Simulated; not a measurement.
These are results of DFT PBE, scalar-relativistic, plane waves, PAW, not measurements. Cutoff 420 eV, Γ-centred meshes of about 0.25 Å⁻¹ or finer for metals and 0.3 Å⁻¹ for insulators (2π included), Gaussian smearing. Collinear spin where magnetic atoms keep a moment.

All energies are static (0 K, no zero-point motion).

Two relaxed structures of GdTaO4:

A. (ferromagnetic moments up to 6.8 μB)

```xyz
12
Lattice="3.5521 -5.6022 0.0000 3.5521 5.6022 0.0000 -3.3231 0.0000 3.8998" Properties=species:S:1:pos:R:3 pbc="T T T"
Gd    1.0598   -4.1281    2.9249
Gd    2.7213    4.1281    0.9750
Ta    1.0598    1.1291    2.9249
Ta    2.7213   -1.1291    0.9750
O    -0.3384    2.3251    3.2766
O     2.4579    2.3251    2.5732
O     0.8662    0.3583    1.1428
O     4.5765    0.3583    0.8071
O     4.1195   -2.3251    0.6233
O     1.3232   -2.3251    1.3266
O     2.9149   -0.3583    2.7570
O    -0.7954   -0.3583    3.0927
```

B. (ferromagnetic moments up to 6.8 μB)

```xyz
6
Lattice="3.5239 -3.6389 0.0000 3.5239 3.6389 0.0000 0.0000 0.0000 3.2552" Properties=species:S:1:pos:R:3 pbc="T T T"
Gd    3.5239    0.0000    0.0000
Ta    0.0000    0.0000    1.6276
O     3.5239   -2.3649    0.0000
O     1.9575    0.0000    1.6276
O     5.0902    0.0000    1.6276
O     3.5239    2.3649    0.0000
```

Question: Which is lower in energy, and by how much?

Answer: A is lower, by 153 meV/atom. A has space group C2/c (No. 15), 12.9 Å³/atom and a gap of 3.30 eV on its mesh; B has Gd and Ta ordered on rutile sites, space group Cmmm (No. 65), 13.9 Å³/atom and a gap of 2.57 eV. Counting O atoms around Gd and Ta (those within 1.25 times the shortest such distance or 1.15 times the sum of covalent radii, 1.27 where that leaves under three; a plus sign parts nearer from farther groups), A has Gd 8, Ta 4+2 and B has Gd 6, Ta 6. The denser one is the lower, and pressure would at first widen the difference. Both come from trial cells of a structure search. The part of the Crystallography Open Database at hand lists GdTaO4 in space group No. 13, which no cell shown has.

These runs have no spin–orbit coupling, which can matter for Ta. Kohn–Sham gaps at this level usually fall short of measured ones. The 4f shell of Gd is treated without a Hubbard U, which places its levels poorly. The magnetic state reached may not be the lowest. Cells relaxed within their symmetry can be saddle points. Some types were kept out of the candidates beforehand, so the set may lack a known form.

Of two of the runs behind this (PBE cell relaxation; inputs of 6 to 12 atoms), the shorter took 3 min of wall time and the longer 17 min, on one thread of Intel Xeon at 2.7 GHz. Launch command: `dft run input.yaml --threads 1 --pin off --max-ram 2560MiB --backend cpu --events-out ev --progress --plain --runs-dir out`. The hosts were shared, and the program was a development build.
